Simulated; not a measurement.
# H started at a second open point in zincblende BAs, 65 atoms, charge 0

All numbers come from an electronic-structure code (PAW, plane waves, no spin–orbit coupling) at the single k point (¼, ¼, ¼) without its symmetry partners. The atoms were relaxed with PBEsol in a fixed cell; other functionals are single points on those atoms unless said otherwise. The valence top and gap of the host come from its small cell on a dense mesh, with the band extrema sought between the mesh points, lined up by the mean potential, PBEsol gap 1.08 eV, r²SCAN gap 1.36 eV.

Cell: a = 9.536 Å, b = 9.536 Å, c = 9.536 Å, α = 90.00°, β = 90.00°, γ = 90.00°.

Nearest atoms after relaxation, from the placed atom (for vacancies from the middle of the vacant sites): B at 2.00 Å, B at 2.00 Å, B at 2.01 Å, B at 2.19 Å, As at 2.33 Å, As at 2.33 Å, As at 2.34 Å, As at 2.48 Å.

Chemical potentials μ are those of reference phases of the elements at zero temperature by the same functional (the usual solids, diamond for C, grey Sn, and the molecules H2, N2, O2, F2, Cl2, Br2 and S8).

```tsv
functional	E(defect) − E(host) − Σ nμ + q·E_VBM (eV)	monopole (eV)	alignment (eV)	formation energy at E_F = VBM (eV)	moment (μB)	wall time, shared host
PBEsol	2.51	0.00	0.00	2.51	1.0	7.2 s on NVIDIA H100 (relaxation)
r²SCAN	2.93	0.00	0.00	2.93	1.0	9.2 s on NVIDIA H100
```

r²SCAN one-electron levels near the gap (the ten most localised at most), from the host's valence top:

```csv
level (eV),spin,filling,atoms sharing it,element of the atom with most weight
0.96,down,0.00,11.5,H
```

All elements are taken at their own reference at once; growth conditions shift these energies, within the limits that competing phases set.

One k point and a cell of this size can leave errors of several tenths of an eV in such numbers.
